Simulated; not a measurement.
# Sb chain started as a dimerised line: period, moment and channels by functional, part 2 of 4

Wanted: the relaxed geometry and the open channels of the Sb chain started as a dimerised line, by several methods.

DFT PBE, plane waves, PAW; relaxation of a chain's period (the session's first sound run).

So far. Step 2 (Relaxing the period, level PBE, cutoff 420 eV): The cell's length comes to 5.415 Å with no moment. The two atoms stand evenly on a line, so the true period is half of it.

## Step 3: The perfect wire, level PBE, cutoff 420 eV

This step: DFT PBE, plane waves, PAW; channels and complex bands of a perfect chain.

At the relaxed period the Bloch states of the perfect chain are found at each energy: those that move forward count the open channels, and those that decay describe how a disturbance dies away inside the wire itself. An energy step of 0.035 eV is under the 0.039 eV that the program asks for its thermal average at 300 K.

input.yaml reads:

```yaml
crystal:
  lattice:
    - [7.5, 0.0, 0.0]
    - [0.0, 7.5, 0.0]
    - [0.0, 0.0, 5.4152509459]
  atoms:
    - { symbol: Sb, position: [0.5, 0.5, 0.974996272] }
    - { symbol: Sb, position: [0.5, 0.5, 0.475003728] }
kpoints:
  mp_grid: { grid: [1, 1, 15] }
  band_path: { path: ["Γ", Z], npoints: 60 }
scf:
  occupations: { method: fermi_dirac, width: 0.05 }
hamiltonian:
  xc: pbe
output:
  transmission:
    e_range: [-2, 2]
    de: 0.035
    kmesh: [1, 1]
    reduced_basis: true
    leads: [[0, 0]]
  dos: { projected: true, e_range: [-6, 4] }
  write_potential: true
  write_density: true
  volumetric_format: npy
  elf: true
```

On the command line:

```sh
$ dft run input.yaml --threads 4 --pin off --max-ram 8192MiB --backend cpu --events-out ev --progress --plain --runs-dir out
```

Numbers of over 12 decimals in the logs are rounded to 6 here.

Log:

```text
Warning: the atoms were moved onto the symmetric positions of the space group found under crystal.symmetry.tolerance 1.0e-5 (fractional; no operation is sought that the atoms, as they stand in a round, miss by more than twice it, and no atom is moved by as much as it), and the run uses the moved positions. Before a round's move an operation carried an atom to 4.04e-5 Å from where it should land, the largest such dist [...]
[...]
Crystal: 2 atoms, lattice volume = 304.608 Å³
Basis set: ecut = 420 eV, 5979 PW (Γ)
Bands: 19, of which v1, the nominal top of the filled ones, is band 15 counted from 1 (14 counted from 0)
Symmetry: 32 space group operations
[...]
k-points: 8 of 15
[...]
SCF iter   1: F=—  HF=-12966.648855 eV  |F-HF|=—  |Δ(HF+E_count)|=         —  Δρ=1.64e-3  dr2=1.57e-2  ethr=1.77e-3  ⟨swp⟩=6.4  Hψ=815  notcnv=0
[...]
SCF iter   7: F=-12966.643705 eV  HF=-12966.643705 eV  |F-HF|=4.46e-9  |Δ(HF+E_count)|=   1.51e-7  Δρ=1.75e-6  dr2=4.32e-9  ethr=3.33e-10  ⟨swp⟩=5.2  Hψ=517  notcnv=0
SCF 1 converged in 7 iterations: F = -12966.643705 eV  dr2 = 4.32e-9
[...]
NSCF: frozen V_eff on 61 k-points
transmission: 7 of 42 steps passed
transmission: 14 of 42 steps passed
[...]
transmission: 42 of 42 steps passed
WARN: The output density's exchange-correlation potential varies sharply where the density is thin. Do not read a vacuum level from v_tot or v_xc, or from such a field of the output density. On a cell that repeats whose density bears no net charge and no dipole along the vacuum's axis use v_es (v_loc + v_h of the components); under efield.dipole_correction with no amplitude use v_es + v_field, which holds any externa [...]
SCF converged after 7 iterations
Free energy (F): -12966.643705 eV
[...]
Internal energy: -12966.637427 eV  (E = F + TS)
E sigma→0 (E₀):  -12966.640566 eV
Entropy (-TS):   -0.006278 eV (-3.139 meV/atom)
Fermi energy:    -1.969169 eV
[...]
--- Band table (eV; the first three rows and the last of 8) ---
  k-point 0: bands = [... 11 lower, -7.4929, -6.0802, -3.6648, -3.6648, 0.1328, 0.1328, 1.3008, 2.7038]
  k-point 1: bands = [... 11 lower, -7.8005, -5.7191, -3.6402, -3.6402, 0.0354, 0.0354, 1.3228, 2.7261]
  k-point 2: bands = [... 11 lower, -8.3626, -4.9966, -3.5663, -3.5663, -0.2241, -0.2241, 1.3885, 2.7930]
  k-point 7: bands = [... 11 lower, -10.8587, -2.4959, -2.4959, -2.1566, -2.1566, -0.1745, 0.9132, 2.4407]
--- Transmission ---
  basis      : 497 plane waves across, 7 finite elements along
  points     : 1, standing for a mesh of 1 x 1
  filling    : by the input's occupations and mesh, since the crystals that have channels conduct as metals do. If one of these is a semiconductor, that mesh has misplaced its level
  energies   : 115 from -2.000000 to 1.990000 eV about the Fermi level, 0.035000 eV apart; the leads are filled to 0.000000 eV, and channels, transmission and decay are at -0.005000 eV
  crystal 0  : Sb2, at the sites [0, 0], period 5.4153 Å: whole cells are its period
    offset         : up to 0.0000 Å between an atom of the period and one for which it stands
    filled         : 29.1 meV under the level at which it is neutral
    channels       : 3.000000e0 a spin
    conductance    : 4.1323e14 S/m² at 300 K; may be off by some 0.0 % by where its bands' edges are placed, 0.0 % from the distance to neutral
```

Wall time 13 s (4 threads of Arm Neoverse V2, shared host); peak memory 0.56 GiB; 47 s of CPU time.

The column dr2 measures how far the density is from self-consistency, as an energy; F and HF (Harris–Foulkes) agree once it is small.

Numbers from this step:

| Item | Value |
| --- | --- |
| energy at zero smearing | -12966.6406 eV |
| channels at the energy nearest the Fermi level, one spin | 3 |
| conductance of the lead as this run defines it | 3.000 G₀ |
| band gap | 0 eV |

Table of open channels of the lead, one spin by energy, zero at the Fermi level:

```tsv
energy (eV)	open channels of the lead, one spin
-2.000	1
-1.895	1
-1.790	1
-1.685	3
-1.615	3
-1.510	3
-1.405	3
-1.300	3
-1.195	3
-1.090	3
-0.985	3
-0.915	3
-0.810	3
-0.705	3
-0.600	3
-0.495	3
-0.390	3
-0.285	3
-0.215	3
-0.110	3
-0.005	3
0.100	3
0.205	3
0.310	3
0.415	3
0.485	3
0.590	3
0.695	3
0.800	3
0.905	3
1.010	3
1.115	3
1.185	3
1.290	3
1.395	3
1.500	3
1.605	3
1.710	3
1.815	3
1.885	3
```

The slowest values at each energy, most degenerate partners merged, listed up to 1.5 1/Å. The Im kz of the slowest decaying states by energy, zero at the Fermi level:

```tsv
energy (eV)	decay 1 (Å⁻¹)	decay 2 (Å⁻¹)	decay 3 (Å⁻¹)	decay 4 (Å⁻¹)
-2.0000	0.270	1.19	1.34	1.46
-1.7550	0.120	1.16	1.31	1.44
-1.5100	1.14	1.29	1.42	1.42
-1.2650	1.11	1.26	1.40	1.40
-0.9850	1.07	1.23	1.37	1.37
-0.7400	1.04	1.20	1.35	1.35
-0.4950	1.01	1.18	1.32	1.33
-0.2500	0.974	1.15	1.30	1.31
-0.0050	0.940	1.12	1.27	1.29
0.2400	0.904	1.09	1.24	1.26
0.4850	0.867	1.06	1.22	1.24
0.7650	0.822	1.02	1.19	1.21
1.0100	0.781	0.991	1.16	1.19
1.2550	0.737	0.957	1.13	1.16
1.5000	0.691	0.922	1.10	1.13
1.7450	0.642	0.886	1.07	1.11
```

Electronic bands along the path, in eV, zero at the Fermi level:

```tsv
point	band 12	band 13	band 14	band 15	band 16	band 17	band 18	band 19
Γ	-5.52	-4.11	-1.70	-1.70	2.10	2.10	3.27	4.67
halfway	-7.39	-1.50	-1.35	-1.35	1.09	1.09	3.58	4.99
Z	-9.07	-0.36	-0.36	-0.36	-0.36	2.34	2.34	4.56
```

The electronic bands as a text plot (rows in eV, shown from -8.0 to 4.3 only):

```
    4.0 |                                   ************
    3.5 |***********************************           ****
    3.0 |                                                  ****
    2.5 |                                                      **
    2.0 |***************                                     ****
    1.4 |               ***********                      ****
    0.9 |                          *********         ****
    0.4 |                                   **********
   -0.1 |                                     ****    ***********
   -0.6 |                                 ****       ************
   -1.1 |                            ****************
   -1.6 |*****************************
   -2.1 |                     ****
   -2.6 |                *****
   -3.1 |            ****
   -3.7 |     *******
   -4.2 |*****
   -4.7 |
   -5.2 |
   -5.7 |*********
   -6.2 |         *******
   -6.7 |                *******
   -7.2 |                       ******
   -7.7 |                             ********
         Γ                                                      Z
```

ELF in the ca plane at fractional y = 0.500, with atoms of Sb within 0.2 Å of it. It is the smooth field of the valence electrons, not physical close to the nuclei.

Ten even steps from '_' (0.00) to '@' (0.66), each cell a mean:
```
______________________________
______________________________
....______..........______....
==--::..::--======::....::--==
##**==----++##%%##++----==**%%
@@%%**++++%%@@@@@@##++++##@@@@
%%%%##**##%%%%%%%%%%##**%%%%%%
++**######**++++++**######**++
..==++##**==::..::++**##++--..
__::++**++--______==****==..__
__::++**++--____..==****++::__
--++**##**++==--==++####**==--
**############**############**
@@@@##++**%%@@@@@@%%**++##@@@@
@@##++====##%%@@%%**====++%%@@
**==--::::==++**++--::::--++**
::::......::::--::........::--
______________________________
______________________________
______________________________
```
Columns run along c (5.4 Å), rows up along a (7.5 Å). Atoms in or near the plane, at fractional coordinates: Sb at (0.98, 0.50), Sb at (0.48, 0.50).

Electrostatic potential energy in the ca plane at fractional y = 0.500, with atoms of Sb within 0.2 Å of it. With pseudopotentials it is smooth inside the atoms' cores, unlike the true potential.

Ten even steps from '_' (-29 eV) to '@' (3 eV), each cell a mean:
```
@@@@@@@@@@@@@@@@@@@@@@@@@@@@@@
@@@@@@@@@@@@@@@@@@@@@@@@@@@@@@
@@@@@@@@@@@@@@@@@@@@@@@@@@@@@@
@@@@@@@@@@@@@@@@@@@@@@@@@@@@@@
@@@@@@@@@@@@@@@@@@@@@@@@@@@@@@
@@@@@@@@@@@@@@@@@@@@@@@@@@@@@@
**##%%@@@@%%##**##%%@@@@%%##**
::==##%%##++::..::++%%%%**--..
____==##++..______::**##--____
____::**==__________++**..____
____--**==________..++**::____
__::**##**--____..==####++..__
==**%%%%%%##++==++##%%%%##**==
%%%%@@@@@@@@%%%%%%@@@@@@@@%%%%
@@@@@@@@@@@@@@@@@@@@@@@@@@@@@@
@@@@@@@@@@@@@@@@@@@@@@@@@@@@@@
@@@@@@@@@@@@@@@@@@@@@@@@@@@@@@
@@@@@@@@@@@@@@@@@@@@@@@@@@@@@@
@@@@@@@@@@@@@@@@@@@@@@@@@@@@@@
@@@@@@@@@@@@@@@@@@@@@@@@@@@@@@
```
Columns run along c (5.4 Å; values clipped at the 3rd and 97th percentile), rows up along a (7.5 Å). Atoms in or near the plane, at fractional coordinates: Sb at (0.98, 0.50), Sb at (0.48, 0.50).

Valence density in the ca plane at fractional y = 0.500, with atoms of Sb within 0.2 Å of it. It is the smooth field of the valence electrons, not physical close to the nuclei.

Ten steps, logarithmic in the rise over the least value, from '_' (0 e/Å³) to '@' (20 e/Å³), each cell a mean:
```
______________________________
______________________________
______________________________
______________________________
______________________________
______________________________
......__..............__......
--::......::--==--::....::--==
##==::::::==**##**--::::--++##
@@**--::--++%%@@%%==::::--##@@
%%++--::::==%%@@##==::::--**%%
++--::..::--==++==::::..::==++
::::........::::::........::::
....________......________....
______________________________
______________________________
______________________________
______________________________
______________________________
______________________________
```
Columns run along c (5.4 Å), rows up along a (7.5 Å). Atoms in or near the plane, at fractional coordinates: Sb at (0.98, 0.50), Sb at (0.48, 0.50).

By hand: the program gives 4.1323 × 10^14 S/m² over the cell's cross-section of 56.25 Å² = 5.625 × 10^-19 m², so one cell conducts 2.324 × 10^-4 S. Divided by G0 = 2e²/h = 7.748 × 10^-5 S this is 3.00 G0, a resistance of 4.30 kΩ.

At the computed energy nearest the Fermi level there are 3 channels a spin, and the thermal average gives 3.00 G₀.

## Step 4: Relaxing the period

This step: DFT LDA, plane waves, PAW; relaxation of a chain's period.

The relaxation is repeated under another functional. LDA has no gradient terms and tends to overbind, so it marks the short end of the likely bond lengths.

input.yaml reads:

```yaml
crystal:
  lattice:
    - [7.5, 0.0, 0.0]
    - [0.0, 7.5, 0.0]
    - [0.0, 0.0, 5.282]
  atoms:
    - { symbol: Sb, position: [0.5, 0.5, 0.0], spin: 0.3 }
    - { symbol: Sb, position: [0.5, 0.5, 0.45], spin: 0.3 }
magnetization:
  spin_polarized: true
kpoints:
  mp_grid: { grid: [1, 1, 16] }
scf:
  occupations: { method: fermi_dirac, width: 0.05 }
hamiltonian:
  xc: lda
relax:
  cell: { fix: [a, b, alpha, beta, gamma] }
  max_steps: 60
```

Log:

```text
[...]
Crystal: 2 atoms, lattice volume = 297.113 Å³
Basis set: ecut = 420 eV, 5833 PW (Γ)
Bands: 20, of which v1, the nominal top of the filled ones, is band 15 counted from 1 (14 counted from 0)
Symmetry: 16 space group operations
[...]
k-points: 9 of 16
[...]
Starting moments: Σ|m| = 0.6 μB on 2 of 2 sites
[...]
0.000000       0.208001       0.000000
        0.000000       0.000000      -0.005957
  P = ⅓ Tr σ = 0.1367 GPa (1.367 kbar)
--- Relaxed structure (5 steps of the walk, 5 accepted, 1 SCFs on fresh bases) ---
[...]
cell:  # Å, volume = 299.4943 Å³
    - [7.5, 0.0, 0.0]
    - [0.0, 7.5, 0.0]
    - [0.0, 0.0, 5.324342]
  atoms:
    - { symbol: Sb, position: [0.5, 0.5, -0.025016] }
    - { symbol: Sb, position: [0.5, 0.5, 0.475016] }
[key lines of the parts left out:]
SCF converged after 5 iterations
Magnetization: 0.0000 μB (15.0000 up, 15.0000 down)
Free energy (F): -12668.684431 eV
Fermi energy:    -2.152652 eV
```

Wall time 8.8 s (4 threads); peak memory 0.54 GiB; 32 s of CPU time.

Step by step:

```tsv
step	energy less that of the first step (eV)	largest force component (eV/Å)	pressure (GPa)	volume (Å³)
1	0.0000	3.6298	1.43	297.11
2	-0.3703	0.7529	0.51	296.61
3	-0.3803	0.0565	-0.32	305.05
4	-0.4034	0.1152	0.02	300.83
5	-0.4060	0.0012	0.14	299.49
6*	-0.4062	0.0012	0.14	299.49
```

Relaxation steps marked * repeat the geometry before them on a plane-wave basis chosen anew for their cell, so energy and pressure can jump there.

The run keeps the 16 symmetry operations that it works with, so distortions that break them were not tested.

```tsv
cell as run	before	after	change
c (Å)	5.282	5.324	+0.8 %
```

The atoms that moved most (Å, along periodic axes as changes of fractional coordinates times the final cell, across vacuum about the mean position):

```tsv
atom	dx	dy	dz	length
Sb1	0.000	0.000	-0.133	0.133
Sb2	0.000	0.000	0.133	0.133
```

Final coordinates:

```
Sb
1.0
     7.50000    0.00000    0.00000
     0.00000    7.50000    0.00000
     0.00000    0.00000    5.32434
Sb
2
Direct
  0.50000 0.50000 0.97498
  0.50000 0.50000 0.47502
```

The cell's length comes to 5.324 Å, -1.7 % against the first run, with no moment. The two atoms stand evenly on a line, so the true period is half of it.

## Step 5: The wire at its relaxed period, level LDA, cutoff 420 eV

This step: DFT LDA, plane waves, PAW; channels and complex bands of a perfect chain.

The channels are counted again under LDA, at the period that it gave.

input.yaml reads:

```yaml
crystal:
  lattice:
    - [7.5, 0.0, 0.0]
    - [0.0, 7.5, 0.0]
    - [0.0, 0.0, 5.3243424854]
  atoms:
    - { symbol: Sb, position: [0.5, 0.5, 0.974984405] }
    - { symbol: Sb, position: [0.5, 0.5, 0.475015595] }
kpoints:
  mp_grid: { grid: [1, 1, 16] }
  band_path: { path: ["Γ", Z], npoints: 60 }
scf:
  occupations: { method: fermi_dirac, width: 0.05 }
hamiltonian:
  xc: lda
output:
  transmission:
    e_range: [-2, 2]
    de: 0.035
    kmesh: [1, 1]
    reduced_basis: true
    leads: [[0, 0]]
  dos: { projected: true, e_range: [-6, 4] }
```

Log:

```text
[...]
Crystal: 2 atoms, lattice volume = 299.494 Å³
Basis set: ecut = 420 eV, 5913 PW (Γ)
Bands: 19, of which v1, the nominal top of the filled ones, is band 15 counted from 1 (14 counted from 0)
Symmetry: 16 space group operations
[...]
k-points: 9 of 16
[...]
k-point 8: bands = [... 11 lower, -11.4475, -2.5570, -2.5570, -2.5563, -2.5563, 0.3553, 0.3568, 2.5909]
--- Transmission ---
  basis      : 497 plane waves across, 7 finite elements along
  points     : 1, standing for a mesh of 1 x 1
[...]
crystal 0  : Sb2, at the sites [0, 0], period 5.3243 Å: whole cells are its period
[...]
filled         : 22.5 meV under the level at which it is neutral
    channels       : 3.000000e0 a spin
[...]
[key lines of the parts left out:]
SCF converged after 6 iterations
Free energy (F): -12668.684431 eV
Fermi energy:    -2.152652 eV
```

The job ended after 13 s (4 threads; peak memory 0.57 GiB).

Open channels of the lead, one spin against energy, zero at the Fermi level:

```tsv
energy (eV)	open channels of the lead, one spin
-2.000	1
-1.790	3
-1.615	3
-1.405	3
-1.195	3
-0.985	3
-0.810	3
-0.600	3
-0.390	3
-0.215	3
-0.005	3
0.205	3
0.415	3
0.590	3
0.800	3
1.010	3
1.185	3
1.395	3
1.605	3
1.815	3
```

At the computed energy nearest the Fermi level there are 3 channels a spin, and the thermal average gives 3.00 G₀.

## Step 6: The relaxed wire, cutoff 500 eV

This step: DFT r2SCAN, plane waves, PAW; relaxation of a chain's period.

The relaxation is repeated under another functional. r2SCAN also reads the kinetic-energy density; it often gives larger moments and wider gaps than PBE, at a higher cost. Against the first PBE run of this kind, the cutoff is 500 eV against 420.

input.yaml reads:

```yaml
crystal:
  lattice:
    - [7.5, 0.0, 0.0]
    - [0.0, 7.5, 0.0]
    - [0.0, 0.0, 5.282]
  atoms:
    - { symbol: Sb, position: [0.5, 0.5, 0.0], spin: 0.3 }
    - { symbol: Sb, position: [0.5, 0.5, 0.45], spin: 0.3 }
magnetization:
  spin_polarized: true
kpoints:
  mp_grid: { grid: [1, 1, 16] }
scf:
  occupations: { method: fermi_dirac, width: 0.05 }
hamiltonian:
  xc: r2scan
relax:
  cell: { fix: [a, b, alpha, beta, gamma] }
  max_steps: 60
```

Log:

```text
[...]
Crystal: 2 atoms, lattice volume = 297.113 Å³
Basis set: ecut = 500 eV, 7499 PW (Γ), exchange–correlation on 240×240×160 points (64 copies of the dense FFT grid, shifted against one another)
Bands: 20, of which v1, the nominal top of the filled ones, is band 15 counted from 1 (14 counted from 0)
Symmetry: 16 space group operations
[...]
0.000000       0.190843       0.000000
        0.000000       0.000000       0.010371
  P = ⅓ Tr σ = 0.1307 GPa (1.307 kbar)
--- Relaxed structure (4 steps of the walk, 4 accepted, 1 SCFs on fresh bases) ---
[...]
cell:  # Å, volume = 302.6442 Å³
    - [7.5, 0.0, 0.0]
    - [0.0, 7.5, 0.0]
    - [0.0, 0.0, 5.380342]
  atoms:
    - { symbol: Sb, position: [0.5, 0.5, -0.024995] }
    - { symbol: Sb, position: [0.5, 0.5, 0.474995] }
[key lines of the parts left out:]
SCF converged after 5 iterations
Magnetization: 0.0000 μB (15.0000 up, 15.0000 down)
Free energy (F): -12995.663939 eV
Fermi energy:    -2.137051 eV
```

Run time: 33 s. Hardware: 4 threads; peak memory 1.2 GiB.

Relaxation path:

```tsv
step	energy less that of the first step (eV)	largest force component (eV/Å)	pressure (GPa)	volume (Å³)
1	0.0000	3.8758	1.75	297.11
2	-0.4380	0.3767	0.17	302.74
3	-0.4466	0.1450	0.06	303.53
4	-0.4491	0.0003	0.13	302.64
5*	-0.4492	0.0003	0.13	302.64
```

Relaxation steps marked * repeat the geometry before them on a plane-wave basis chosen anew for their cell, so energy and pressure can jump there.

Forces are held to the 16 operations that the run works with; a distortion that breaks them can't arise in this run.

```tsv
cell as run	before	after	change
c (Å)	5.282	5.380	+1.9 %
```

The atoms that moved most (Å, along periodic axes as changes of fractional coordinates times the final cell, across vacuum about the mean position):

```tsv
atom	dx	dy	dz	length
Sb1	0.000	0.000	-0.134	0.134
Sb2	0.000	0.000	0.134	0.134
```

Final coordinates:

```xyz
2
Lattice="7.5000 0.0000 0.0000 0.0000 7.5000 0.0000 0.0000 0.0000 5.3803" Properties=species:S:1:pos:R:3
Sb    3.7500    3.7500   -0.1345
Sb    3.7500    3.7500    2.5556
```

The cell's length comes to 5.380 Å, -0.6 % against the first run, with no moment. The two atoms stand evenly on a line, so the true period is half of it.

## Step 7: Bands of the perfect wire, level r2SCAN, cutoff 500 eV

This step: DFT r2SCAN, plane waves, PAW; channels and complex bands of a perfect chain.

The channels are counted again under r2SCAN, at the period that it gave. Its window is narrower, to save time.

input.yaml reads:

```yaml
crystal:
  lattice:
    - [7.5, 0.0, 0.0]
    - [0.0, 7.5, 0.0]
    - [0.0, 0.0, 5.3803421829]
  atoms:
    - { symbol: Sb, position: [0.5, 0.5, 0.975004989] }
    - { symbol: Sb, position: [0.5, 0.5, 0.474995011] }
kpoints:
  mp_grid: { grid: [1, 1, 15] }
  band_path: { path: ["Γ", Z], npoints: 60 }
scf:
  occupations: { method: fermi_dirac, width: 0.05 }
hamiltonian:
  xc: r2scan
output:
  transmission:
    e_range: [-0.7, 0.7]
    de: 0.035
    kmesh: [1, 1]
    reduced_basis: true
    leads: [[0, 0]]
  dos: { projected: true, e_range: [-6, 4] }
```

Log:

```text
[...]
Crystal: 2 atoms, lattice volume = 302.644 Å³
Basis set: ecut = 500 eV, 7723 PW (Γ), exchange–correlation on 240×240×160 points (64 copies of the dense FFT grid, shifted against one another)
Bands: 19, of which v1, the nominal top of the filled ones, is band 15 counted from 1 (14 counted from 0)
Symmetry: 32 space group operations
[...]
k-points: 8 of 15
[...]
k-point 7: bands = [... 11 lower, -11.3926, -2.7092, -2.7092, -2.3370, -2.3370, -0.0091, 1.1503, 3.0565]
--- Transmission ---
  basis      : 593 plane waves across, 8 finite elements along
  points     : 1, standing for a mesh of 1 x 1
[...]
crystal 0  : Sb2, at the sites [0, 0], period 5.3803 Å: whole cells are its period
[...]
filled         : 29.8 meV under the level at which it is neutral
    channels       : 3.000000e0 a spin
[...]
[key lines of the parts left out:]
SCF converged after 6 iterations
Free energy (F): -12995.653807 eV
Fermi energy:    -2.097551 eV
```

Elapsed: 16 s, on 4 threads; peak memory 0.98 GiB.

At the computed energy nearest the Fermi level there are 3 channels a spin, and the thermal average gives 3.00 G₀.

(Continued in part 3 of 4.)

[Logs are printed without paths, hosts, clocks, repeated set-up lines and the standing remarks that a program may print on its own settings, such as how far it seeks lower states.]

[Hosts, paths, dates, database ids (printed as entryN), source tags and the programs' standing remarks are cut or masked in the printed files.]
